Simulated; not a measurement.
Level of theory: DFT PBE, scalar-relativistic, plane waves, PAW. Settings: cutoff 420 eV, Γ-centred meshes spaced at most about 0.3 Å⁻¹, and about 0.25 Å⁻¹ or finer for metals (2π included), Gaussian smearing. No spin polarisation.

All energies are static (0 K, no zero-point motion).

Two forms of Zr3Al2N5 were relaxed alike.

A. Space group I4/mmm (No. 139), tetragonal, a = 3.153 Å, c = 22.216 Å. Zr on a site of symmetry 4mm has 5 N at 2.25–2.31 Å, 1 N at 2.46 Å, 8 Zr at 3.09–3.15 Å and 4 Al at 3.17 Å; around Zr on a site of symmetry 4/mmm lie 6 N at 2.17–2.23 Å, 4 Zr at 3.15 Å and 8 Al at 3.15 Å; Al is surrounded by 1 N at 1.93 Å, 5 N at 2.23 Å, 4 Al at 3.15 Å and 8 Zr at 3.15–3.17 Å; N on a site of symmetry 4mm has 1 Zr at 2.17 Å, 4 Al at 2.23 Å and 1 Zr at 2.31 Å; around N on a second site of symmetry 4mm lie 1 Al at 1.93 Å, 4 Zr at 2.25 Å and 1 Zr at 2.46 Å; 1 more site not described.

B. Space group I4/mmm (No. 139), tetragonal, a = 3.176 Å, c = 21.717 Å. Around Zr on a site of symmetry 4/mmm lie 4 N at 2.25 Å, 2 N at 2.44 Å and 12 Zr at 3.18 Å; Zr on a site of symmetry 4mm is surrounded by 6 N at 2.24–2.25 Å, 4 Al at 3.15 Å and 8 Zr at 3.18 Å; Al is surrounded by 2 N at 1.92–2.01 Å, 4 N at 2.25 Å, 4 Al at 2.97 Å and 4 Zr at 3.15 Å; around N on a site of symmetry 4mm lie 1 Al at 2.01 Å, 4 Zr at 2.25 Å and 1 Zr at 2.44 Å; N on a second site of symmetry 4mm is surrounded by 1 Al at 1.92 Å, 1 Zr at 2.24 Å and 4 Al at 2.25 Å; 1 more site not described.

Task: Which placement of the atoms is lower in energy, and by how much?

Result: B is lower, by 93 meV/atom. The two share one framework of sites and differ in which element sits where. A has Zr and Al ordered on rock salt sites, space group I4/mmm (No. 139), 11.0 Å³/atom and no gap on its mesh; B has Zr and Al ordered on rock salt sites, space group I4/mmm (No. 139), 11.0 Å³/atom and no gap. Counting N atoms around Al and Zr (those within 1.25 times the shortest such distance or 1.15 times the sum of covalent radii, 1.27 where that leaves under three; a plus sign parts nearer from farther groups), A has Zr 6, Al 1+5 and B has Zr 6, Al 2+4. Both come from invented guesses.

Cells relaxed within their symmetry can be saddle points.
